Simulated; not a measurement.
# Two states of MnBr

```
Mn Br
1.0
     3.74234   -0.05082    0.08377
    -1.91518    3.26163    0.04069
     0.13575    0.15451    6.20225
Mn Br
1 1
Direct
  0.03556 0.02852 0.00532
  0.37413 0.71043 0.27123
```

Level: PBE, with U_eff = 5.8 eV on Mn d (all-electron-ortho-atomic projectors); 420 eV; 6×6×3 (shifted by 0, 0.5, 0.5 steps) mesh; cold occupations (width 0.0146 eV); the program, fixed geometry.

State A: no moments (no spin polarisation). State B: Mn1 up (collinear spin).

Problem. Which state is lower, and how do they differ?

Solution. State B is lower by 2015.3 meV an atom at zero smearing.

| state | free energy (meV/atom) | largest moment in a small sphere (μB) | net moment (μB/cell) | gap on mesh (eV) | pressure (GPa) | largest force (eV/Å) |
| --- | --- | --- | --- | --- | --- | --- |
| A | 2015.3 | 0.00 | 0.00 | 0.92 | -1.9 | 1.30 |
| B | 0.0 | 4.70 | 5.59 | metal | 1.5 | 0.44 |

Origin: a cell with a point defect, so it need not be a known compound. Caveats: another magnetic order, which this cell may not hold, can open a gap; the k mesh is coarse if the cell is a metal; an odd or shifted mesh can miss the band edges, so this level's true gap may be smaller.

Cost: two timed runs behind this (inputs of 2 atoms) took 31 s of wall time each, on one thread (processor not recorded). The program was a development build.
